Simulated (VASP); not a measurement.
# MgO: an input that fails (relaxed cell and band gap)

MgO, Fm-3m (no. 225), 2 atoms in the cell.

INCAR.step1:
```
SYSTEM = MgO
PREC     = Accurate       ! precision mode
ENCUT    = 600            ! plane-wave cutoff, eV
EDIFF    = 1E-5           ! SCF threshold, eV
ISMEAR   = 0              ! smearing method
SIGMA    = 0.02           ! smearing width, eV
LREAL    = .False.        ! projectors in reciprocal space
LASPH    = .True.         ! aspherical terms in the spheres
GGA_COMPAT= .False.      
ALGO     = Normal         ! electronic algorithm
NELM     = 150            ! most SCF steps
ISIF     = 2              ! what is computed and relaxed
LWAVE    = .True.         ! write WAVECAR
LCHARG   = .False.        ! write CHGCAR
GGA      = PE             ! functional
KPAR     = 2             
```

INCAR.step2, as INCAR.step1 but for:
```
- EDIFF = 1E-5
- NELM = 150
- ISIF = 2
- LWAVE = .True.
- GGA = PE
+ EDIFF = 1E-7
+ NELM = 80
+ ISIF = 3
+ LWAVE = .False.
+ LMIXTAU = .True.
+ METAGGA = TASK
+ IBRION = 2
+ EDIFFG = -0.005
+ NSW = 20
+ ISTART = 1
```

KPOINTS:
```
k-points
0
Gamma
  8 8 8
```

POSCAR:
```
MgO
1.0
    0.0000000000      2.0970013927      2.0970013927
    2.0970013927      0.0000000000      2.0970013927
    2.0970013927      2.0970013927      0.0000000000
Mg O
1 1
Direct
    0.0000000000      0.0000000000      0.0000000000
    0.5000000000      0.5000000000      0.5000000000
```

Commands (each step's output is kept before the next begins):
```
cat potpaw_PBE.64/Mg/POTCAR potpaw_PBE.64/O/POTCAR > POTCAR
cp INCAR.step1 INCAR
mpirun -np 2 vasp_std > vasp.out
cp INCAR.step2 INCAR
mpirun -np 2 vasp_std > vasp.out
```

VASP stops with:
```
Error: One of the selected functionals does not exist. ---->  I REFUSE TO CONTINUE WITH THIS SICK JOB ... BYE!!! <----
```

Cause: TASK typed under METAGGA.

Timing: the VASP run behind this (2 atoms in its input) lasted 5.4 s of wall time on 2 MPI ranks of AMD EPYC 9R45 (Zen 5). The host was shared, so the time is rough.
